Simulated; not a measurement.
SnGe in the zincblende structure, relaxed with r2SCAN: space group F-43m (No. 216), cubic; conventional cell a = 6.131 Å, 28.81 Å³ an atom. Sn is surrounded by 4 Ge at 2.65 Å; Ge is surrounded by 4 Sn at 2.65 Å. The cell was then strained (x, y and z are the cube axes), with the atoms relaxed again; stress is positive in compression. No spin polarisation. The prototype was imposed, so other structures may be more stable.

- Uniaxial -1.76 % along x, other directions held: r2SCAN's stress changes by +1.57 GPa along the strain and +0.73 GPa across it.
- Isotropic -1.34 % on every length: the pressure changes by +2.44 GPa.
- Uniaxial strain of -0.71 % along [111], atoms relaxed: the xy stress changes by +0.185 GPa.

**Question.** Estimate C₁₁, C₁₂ and the bulk modulus from the uniaxial step.

**Answer.** With compression positive, C₁₁ ≈ −Δσ∥/ε = (-1.57)/(-0.0176) = 89 GPa and C₁₂ ≈ (-0.73)/(-0.0176) = 41 GPa; B = (C₁₁ + 2C₁₂)/3 = 57 GPa. A one-sided step carries third-order terms: it reads high by some per cent.

**Question.** What bulk modulus does the isotropic step give?

**Answer.** Δ ln V = 3 ln(0.9866) = -0.0405, so B ≈ −ΔP/Δ ln V = 60 GPa, against 57 GPa from C₁₁ and C₁₂; one-sided steps of finite size carry third-order terms.

**Question.** Estimate C₄₄.

**Answer.** A strain ε along [111] has ε_xy = ε/3 = -0.00237, an engineering shear of 2ε/3, so C₄₄ ≈ −Δσ_xy/(2ε/3) = 39 GPa, atoms relaxed.

Cost: 4 timed runs behind this (r2SCAN single point; inputs of 2 atoms) took 1.6 to 8 s of wall time each, on 2 to 4 threads (processor not recorded). Launch command of the longest: `dft run input.yaml --threads 4 --pin off --max-ram 3686MiB --backend cpu --events-out ev --progress --plain --runs-dir out`. The program was a development build.
